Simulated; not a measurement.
**Pd3I: before and after**

All numbers below come from DFT PBE, scalar-relativistic, plane waves, PAW. Settings: cutoff 420 eV, Γ-centred meshes no coarser than 0.19 Å⁻¹ for metals and 0.3 Å⁻¹ for insulators (2π included), Gaussian smearing.

The start was the BiF3 (D0_3) type (Fm-3m, No. 225), relaxed within its symmetry. A cell of 8 atoms (2 times the primitive one) was then disturbed at random, relaxed without symmetry and relaxed once more on a fine mesh. The k mesh leaves about 4 meV/atom of noise in metals. Spin–orbit coupling is left out.

Before:

```cif
data_structure
_symmetry_space_group_name_H-M 'Fm-3m'
_symmetry_Int_Tables_number 225
_cell_length_a 6.5912
_cell_length_b 6.5912
_cell_length_c 6.5912
_cell_angle_alpha 90.000
_cell_angle_beta 90.000
_cell_angle_gamma 90.000
_cell_volume 286.35
loop_
_atom_site_label
_atom_site_type_symbol
_atom_site_symmetry_multiplicity
_atom_site_Wyckoff_symbol
_atom_site_fract_x
_atom_site_fract_y
_atom_site_fract_z
_atom_site_occupancy
Pd1 Pd 4 b 0.50000 0.00000 0.00000 1
Pd2 Pd 8 c 0.25000 0.75000 0.75000 1
I1 I 4 a 0.00000 0.00000 0.00000 1
```

After:

```cif
data_structure
_symmetry_space_group_name_H-M 'Imm2'
_symmetry_Int_Tables_number 44
_cell_length_a 4.2666
_cell_length_b 7.5667
_cell_length_c 4.5391
_cell_angle_alpha 90.000
_cell_angle_beta 90.000
_cell_angle_gamma 90.000
_cell_volume 146.54
loop_
_atom_site_label
_atom_site_type_symbol
_atom_site_symmetry_multiplicity
_atom_site_Wyckoff_symbol
_atom_site_fract_x
_atom_site_fract_y
_atom_site_fract_z
_atom_site_occupancy
Pd1 Pd 2 a 0.00000 0.00000 0.97225 1
Pd2 Pd 4 d 0.00000 0.23635 0.47666 1
I1 I 2 b 0.50000 0.00000 0.57415 1
```

Is this a distortion of the same structure or a reconstruction, and what lowers the energy?

A reconstruction, from Fm-3m (No. 225) to Imm2 (No. 44). Each I has on average 10 Pd contacts in place of 14, shorter on average (3.04 → 2.90 Å).

What does it gain?

23 meV/atom, with the volume going from 17.90 to 18.32 Å³/atom. Against the elements the energy goes from 0.19 to 0.17 eV/atom, so the compound stays hypothetical.

Cost: 4 runs of about 16 core-minutes in all, on Intel Xeon 6975P-C (Granite Rapids) (shared hosts).